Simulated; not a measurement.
**LaSe: La vacancy**

Computed with a plane-wave PAW code (scalar-relativistic, PAW set soft_2): PBE, no spin polarisation, 420 eV cutoff, k-mesh 3×3×3.

The relaxed host crystal (no gap at this level of theory):

```xyz
2
Lattice="0.0000 3.0538 3.0538 3.0538 0.0000 3.0538 3.0538 3.0538 0.0000" Properties=species:S:1:pos:R:3 pbc="T T T"
La    3.0538    3.0538    3.0538
Se    0.0000    0.0000    0.0000
```

Supercell of 32 atoms, rows of the matrix [[-3,1,1],[1,1,-3],[1,-3,1]] times the cell vectors; La vacancy at (0.500, 0.500, 0.500) in fractions of the cell above. Atoms are relaxed at the host's cell, from a start shaken by 0.03 Å near the defect.

Distances from the empty La site (Å), by shell of the perfect crystal:

```
shell  perfect crystal  relaxed, charge 0
 6 Se             3.05               3.04
```

```tsv
charge	gap of the cell on the mesh (eV)
0	0.00
```

Formation energy of the neutral defect: 1.97 eV, taking atoms from and to the elements' standard states (no corrections for gases), so it belongs to those chemical potentials alone.

Relaxed cell at charge 0:

```
LaSe V_La charge 0
1.0
     6.1076   -6.1076   -6.1076
    -6.1076   -6.1076    6.1076
    -6.1076    6.1076   -6.1076
La Se
15 16
Direct
  0.2497 0.7493 0.5002
  0.2496 0.9995 0.2499
  0.0001 0.4996 0.9996
  0.2497 0.2498 0.9995
  0.0001 0.7493 0.7500
  0.0001 0.0001 0.5001
  0.7497 0.4995 0.2499
  0.0000 0.2498 0.2506
  0.7492 0.7493 0.9996
  0.7497 0.9995 0.7500
  0.4994 0.4995 0.5002
  0.7503 0.2499 0.5001
  0.4994 0.7493 0.2493
  0.4995 0.9990 0.9996
  0.4993 0.2498 0.7499
  0.2498 0.7482 0.9985
  0.2497 0.9995 0.7499
  0.2498 0.2511 0.5014
  0.9996 0.7494 0.2498
  0.2497 0.4995 0.2499
  0.9997 0.9996 0.9999
  0.0010 0.2508 0.7498
  0.7497 0.7495 0.4999
  0.0012 0.4996 0.5014
  0.7497 0.9995 0.2498
  0.7498 0.2496 0.9999
  0.4982 0.7480 0.7499
  0.7497 0.4995 0.7499
  0.4998 0.9996 0.4999
  0.4996 0.2495 0.2499
  0.4983 0.4996 0.9985
```

Caveats: small supercell, so energies and levels can be off by tenths of an eV; one random start near the defect, so other minima are possible.

Removing lanthanum barely disturbs the surrounding selenium cage: the Se neighbours move from 3.05 to 3.04 Å from the empty site, and the cell remains gapless. This fits the electron count of LaSe, where trivalent La fills the Se 4p shell and leaves an extra electron in a La 5d-derived conduction band. The vacancy can therefore draw on these carriers instead of leaving holes in the Se 4p states, as a cation vacancy would in an ionic insulator. Metallic screening of the missing cation charge probably also weakens the outward push on the neighbouring anions, which would explain the small relaxation.

The formation energy of 1.97 eV refers to equilibrium with La metal, the least favourable limit for losing lanthanum. The cost must fall as conditions become richer in selenium, in keeping with the known existence of La-poorer selenides. The positive value therefore doesn't show that LaSe resists La deficiency in general, and an equilibrium vacancy content would require the phase boundary with those selenides.

Wall time of the runs, where recorded: PBE cell relaxation (2 atoms), 1.8 s; PBE single point (32 atoms), 10 s; PBE relaxation (31 atoms), 3.3 min. They ran on 8 threads of Intel Xeon Platinum 8488C (Sapphire Rapids). Launch command: `dft run input.yaml --threads 8 --pin off --max-ram 14336MiB --backend cpu --events-out ev --progress --plain --runs-dir out`. Each time covers all that its run computed. The machines were shared, so the times are rough. The program was a development build.
